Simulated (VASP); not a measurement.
# Settings for MgO: deformation potentials

MgO, Fm-3m (no. 225), 2 atoms in the cell. PBE, strained cells; PAW potentials Mg, O (PBE set). VASP 6.6.1.

Wanted: gap against ln V within 0.1 eV.

The series start from Relative volume step: 0.02; Cutoff (eV): 500; k-point spacing (1/Å): 0.3. Each series keeps the choices made before it, and each single choice may use up half of a tolerance. Times cover all steps of a run.

## Relative volume step

| Relative volume step | Gap against ln V (eV) | Time (s) |
|---|---|---|
| 0.06 | -9.48 | 39 |
| 0.02 | -9.45 | 45 |
| 0.01 (reference) | -9.45 | 43 |

## Cutoff (eV)

| Cutoff (eV) | Gap against ln V (eV) | Time (s) |
|---|---|---|
| 300 | -7.61 | 32 |
| 500 | -9.48 | 39 |
| 640 (reference) | -9.48 | 47 |

## k-point spacing (1/Å)

| k-point spacing (1/Å) | Gap against ln V (eV) |
|---|---|
| 0.7 | -9.49 |
| 0.3 | -9.48 |
| 0.2 (reference) | -9.48 |

## Question

The rows run from the loosest to the tightest. For each series: choose the loosest value from which every tighter one stays within half of the tolerance.

## Answer

- Relative volume step: 0.06
- Cutoff (eV): 500
- k-point spacing (1/Å): 0.7

## All choices together

| Input | Gap against ln V (eV) | Time (s) |
|---|---|---|
| quick settings (naive) | -7.31 | 27 |
| chosen settings | -9.49 | 30 |
| reference settings throughout | -9.46 | 134 |

The tolerance is met.

## The input

INCAR.step1:
```
ALGO = Normal
EDIFF = 1E-7
EDIFFG = -0.005
ENCUT = 600
IBRION = 2
ISIF = 3
ISMEAR = 0
KPAR = 4
LASPH = T
LCHARG = F
LREAL = F
LWAVE = F
NELM = 100
NSW = 30
PREC = Accurate
SIGMA = 0.05
```

INCAR.step2:
```
ALGO = Normal
EDIFF = 1E-6
ENCUT = 500
ISMEAR = 0
KPAR = 4
LASPH = T
LCHARG = F
LREAL = F
LWAVE = F
NELM = 100
PREC = Accurate
SIGMA = 0.05
```

INCAR.step7, as INCAR.step2 but for:
```
+ EDIFFG = -0.005
+ IBRION = 2
+ NSW = 15
```

KPOINTS.step1:
```
k-points
0
Gamma
  9 9 9
```

KPOINTS.step2:
```
Automatic mesh
0
Gamma
  4 4 4
  0 0 0
```

POSCAR.step1:
```
MgO
1.0
    0.0000000000      2.0970013900      2.0970013900
    2.0970013900      0.0000000000      2.0970013900
    2.0970013900      2.0970013900      0.0000000000
Mg O
1 1
Direct
    0.0000000000      0.0000000000      0.0000000000
    0.5000000000      0.5000000000      0.5000000000
```

POSCAR.step2:
```
MgO
1.0
    0.0000000000      2.1225063243      2.1225063243
    2.1225063243      0.0000000000      2.1225063243
    2.1225063243      2.1225063243      0.0000000000
Mg O
1 1
Direct
    0.0000000000      0.0000000000      0.0000000000
    0.5000000000      0.5000000000      0.5000000000
```

POSCAR.step3:
```
MgO
1.0
    0.0000000000      2.1641346639      2.1641346639
    2.1641346639      0.0000000000      2.1641346639
    2.1641346639      2.1641346639      0.0000000000
Mg O
1 1
Direct
    0.0000000000      0.0000000000      0.0000000000
    0.5000000000      0.5000000000      0.5000000000
```

POSCAR.step4:
```
MgO
1.0
    0.0000000000      2.0791777109      2.0791777109
    2.0791777109      0.0000000000      2.0791777109
    2.0791777109      2.0791777109      0.0000000000
Mg O
1 1
Direct
    0.0000000000      0.0000000000      0.0000000000
    0.5000000000      0.5000000000      0.5000000000
```

POSCAR.step5:
```
MgO
1.0
    0.0000000000      2.0906687294      2.1861815140
    2.0906687294      0.0000000000      2.1861815140
    2.0906687294      2.0906687294      0.0000000000
Mg O
1 1
Direct
    0.0000000000      0.0000000000      0.0000000000
    0.5000000000      0.5000000000      0.5000000000
```

POSCAR.step6:
```
MgO
1.0
    0.0000000000      2.1543439191      2.0588311345
    2.1543439191      0.0000000000      2.0588311345
    2.1543439191      2.1543439191      0.0000000000
Mg O
1 1
Direct
    0.0000000000      0.0000000000      0.0000000000
    0.5000000000      0.5000000000      0.5000000000
```

POSCAR.step7:
```
MgO
1.0
    0.0636751897      2.1543439191      2.1543439191
    2.1543439191      0.0636751897      2.1543439191
    2.1543439191      2.1543439191      0.0636751897
Mg O
1 1
Direct
    0.0000000000      0.0000000000      0.0000000000
    0.5000000000      0.5000000000      0.5000000000
```

POSCAR.step8:
```
MgO
1.0
   -0.0636751897      2.0906687294      2.0906687294
    2.0906687294     -0.0636751897      2.0906687294
    2.0906687294      2.0906687294     -0.0636751897
Mg O
1 1
Direct
    0.0000000000      0.0000000000      0.0000000000
    0.5000000000      0.5000000000      0.5000000000
```

Commands (each step's output is kept before the next begins):
```
cat potpaw_PBE.64/Mg/POTCAR potpaw_PBE.64/O/POTCAR > POTCAR
cp INCAR.step1 INCAR
cp KPOINTS.step1 KPOINTS
cp POSCAR.step1 POSCAR
mpirun -np 4 vasp_std > vasp.out
rm WAVECAR CHG
cp INCAR.step2 INCAR
cp KPOINTS.step2 KPOINTS
cp POSCAR.step2 POSCAR
mpirun -np 4 vasp_std > vasp.out
rm WAVECAR CHG
cp POSCAR.step3 POSCAR
mpirun -np 4 vasp_std > vasp.out
rm WAVECAR CHG
cp POSCAR.step4 POSCAR
mpirun -np 4 vasp_std > vasp.out
rm WAVECAR CHG
cp POSCAR.step5 POSCAR
mpirun -np 4 vasp_std > vasp.out
rm WAVECAR CHG
cp POSCAR.step6 POSCAR
mpirun -np 4 vasp_std > vasp.out
rm WAVECAR CHG
cp INCAR.step7 INCAR
cp POSCAR.step7 POSCAR
mpirun -np 4 vasp_std > vasp.out
rm WAVECAR CHG
cp POSCAR.step8 POSCAR
mpirun -np 4 vasp_std > vasp.out
```

Limits: b and d are read from the valence top without spin-orbit coupling.

The chosen input took VASP 6.6.1 30 s on 4 cores (Intel Xeon Platinum 8259CL @ 2.50GHz (Skylake/Cascade Lake)), a shared host.
